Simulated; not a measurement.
**FeCl₃ in the ReO3-type structure**

Method: PBE+U (U_eff = 4 eV on Fe 3d), scalar-relativistic; collinear spin; PAW, 420 eV, Γ-centred 6×6×3 mesh, 0.05 eV Gaussian smearing. The datasets are the program's generated set soft_2.

```
CELL_PARAMETERS angstrom
4.79155 0.00000 4.79155
0.00000 4.79155 4.79155
0.00000 0.00000 9.58309
ATOMIC_POSITIONS crystal
Fe 0.00000 0.00000 0.00000
Cl 0.50000 0.00000 0.75000
Cl 0.00000 0.00000 0.25000
Cl 0.00000 0.50000 0.75000
Fe 0.00000 0.00000 0.50000
Cl 0.50000 0.00000 0.25000
Cl 0.00000 0.00000 0.75000
Cl 0.00000 0.50000 0.25000
```

The start was a prototype's sites filled with these elements. The Crystallography Open Database lists the compound in space group R-3, so this is a trial structure. The ideal cubic cell shuts out tilts of the octahedra, which such structures often take.

Magnetic state: antiferromagnetic, site spin moments Fe 3.86, -3.86 μB.

Cell and atoms are those of this level's equilibrium.

Elastic constants come from the stress of slightly strained cells with relaxed atoms, in GPa, Voigt order xx, yy, zz, yz, xz, xy in the Cartesian frame of the vectors above.

```
93.9 19.4 19.4  0.0  0.0  0.0
19.4 93.9 19.4  0.0  0.0  0.0
19.4 19.4 93.9  0.0  0.0  0.0
 0.0  0.0  0.0 17.5  0.0  0.0
 0.0  0.0  0.0  0.0 17.5  0.0
 0.0  0.0  0.0  0.0  0.0 17.5
```

Problem. Work out the Voigt, Reuss and Hill moduli.

Solution. Voigt: K = (C11 + C22 + C33 + 2(C12 + C13 + C23))/9 = 44 GPa, G = (C11 + C22 + C33 − C12 − C13 − C23 + 3(C44 + C55 + C66))/15 = 25 GPa. Reuss, from the compliances S = C⁻¹: K = 44 GPa, G = 22 GPa. Hill means: K = 44 GPa, G = 24 GPa.

Problem. And Young's modulus, Poisson's ratio, Pugh's ratio and the anisotropy?

Solution. E = 9KG/(3K + G) = 61 GPa, ν = (3K − 2G)/(6K + 2G) = 0.27, K/G = 1.86 (over the 1.75 that Pugh's rule, made for metals, takes as the line between brittle and ductile), universal anisotropy index 5G_V/G_R + K_V/K_R − 6 = 0.72. The eigenvalues of C are 17.5, 17.5, 17.5, 74, 75, 133 GPa, all positive.

Problem. What sound velocities and Debye temperature follow for a polycrystal?

Solution. With a density of 2.448 g/cm³ (mean mass 40.5 u, 27.50 Å³/atom), K = 44.2 and G = 23.79 GPa from the unrounded constants, v_l = √((K + 4G/3)/ρ) = 5570 m/s and v_t = √(G/ρ) = 3120 m/s. The mean [(1/v_l³ + 2/v_t³)/3]^(−1/3) is 3470 m/s, and θ_D = (ħ/k_B)(6π²/V)^(1/3) v_m ≈ 340 K, with V the volume an atom. This is the low-temperature, elastic estimate.

For a cubic crystal three numbers say it all: C11 = 93.9, C12 = 19.4, C44 = 17.5 GPa. K = (C11 + 2C12)/3 = 44.2 GPa. The two shear moduli are C44 and C′ = (C11 − C12)/2 = 37.3 GPa, so Zener's ratio C44/C′ is 0.47: the crystal is stiffest along ⟨100⟩ and softest along ⟨111⟩. The Cauchy pressure C12 − C44 is 1.9 GPa; pair forces would make it zero if every atom sat on a centre of inversion, as here.

The equation of state, an independent route, gives B0 = 44 GPa, against 44 GPa here.

Cost: 83 s on 2 threads of Arm Neoverse V1, with other jobs on the host, peak memory 1 GiB.

With a Hubbard U or exact exchange the result depends on the state in which the open shell ends, and a lower one can't be excluded. Site moments are of spin, integrated over atomic spheres.
